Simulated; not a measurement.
Method: DFT PBE, scalar-relativistic, plane waves, PAW. All cells share a 420 eV cutoff and Γ-centred k meshes spaced at most about 0.3 Å⁻¹ (about 0.25 or finer for metals, 2π included). No spin polarisation.

These are static total energies at zero pressure.

Two forms of AlIn₂Sb₂As were relaxed alike.

A.

```cif
data_structure
_symmetry_space_group_name_H-M 'P6/mmm'
_symmetry_Int_Tables_number 191
_cell_length_a 5.4245
_cell_length_b 5.4245
_cell_length_c 5.9270
_cell_angle_alpha 90.000
_cell_angle_beta 90.000
_cell_angle_gamma 120.000
_cell_volume 151.04
loop_
_atom_site_label
_atom_site_type_symbol
_atom_site_symmetry_multiplicity
_atom_site_Wyckoff_symbol
_atom_site_fract_x
_atom_site_fract_y
_atom_site_fract_z
_atom_site_occupancy
Al1 Al 1 a 0.00000 0.00000 0.00000 1
In1 In 2 d 0.33333 0.66667 0.50000 1
Sb1 Sb 2 c 0.33333 0.66667 0.00000 1
As1 As 1 b 0.00000 0.00000 0.50000 1
```

B.

```cif
data_structure
_symmetry_space_group_name_H-M 'I4/mmm'
_symmetry_Int_Tables_number 139
_cell_length_a 4.1300
_cell_length_b 4.1300
_cell_length_c 22.1327
_cell_angle_alpha 90.000
_cell_angle_beta 90.000
_cell_angle_gamma 90.000
_cell_volume 377.52
loop_
_atom_site_label
_atom_site_type_symbol
_atom_site_symmetry_multiplicity
_atom_site_Wyckoff_symbol
_atom_site_fract_x
_atom_site_fract_y
_atom_site_fract_z
_atom_site_occupancy
Al1 Al 2 b 0.50000 0.50000 0.00000 1
In1 In 4 e 0.00000 0.00000 0.13001 1
Sb1 Sb 4 d 0.00000 0.50000 0.25000 1
As1 As 2 a 0.00000 0.00000 0.00000 1
```

Question: Which form is favoured at zero pressure, and by what margin per atom?

Answer: A is lower, by 196 meV/atom. A has space group P6/mmm (No. 191), 25.2 Å³/atom and no gap on its mesh; B has space group I4/mmm (No. 139), 31.5 Å³/atom and no gap. Counting As or Sb atoms around Al and In (for each partner element, those within 1.25 times its shortest distance or 1.15 times the sum of covalent radii, where it is the nearest in units of that sum or under 1.3; a plus sign parts groups by distance over the sum of covalent radii; the shortest distance is added where it exceeds 1.18 times the sum of covalent radii), A has Al 8 from 3.0 Å, In 2+3 and B has Al 4 from 2.9 Å, In 5. B holds Sb–Sb nets (shortest 2.92 Å); in A the shortest Sb–Sb distance is 3.13 Å, near bonding range too. The denser one is the lower, and pressure would at first widen the difference. Even the lower one lies +0.10 eV/atom against the reference forms of the elements (uncorrected), so neither is stable at this level. Both come from invented guesses.

Spin–orbit coupling, which can matter for Sb, is left out. Cells relaxed within their symmetry can be saddle points.
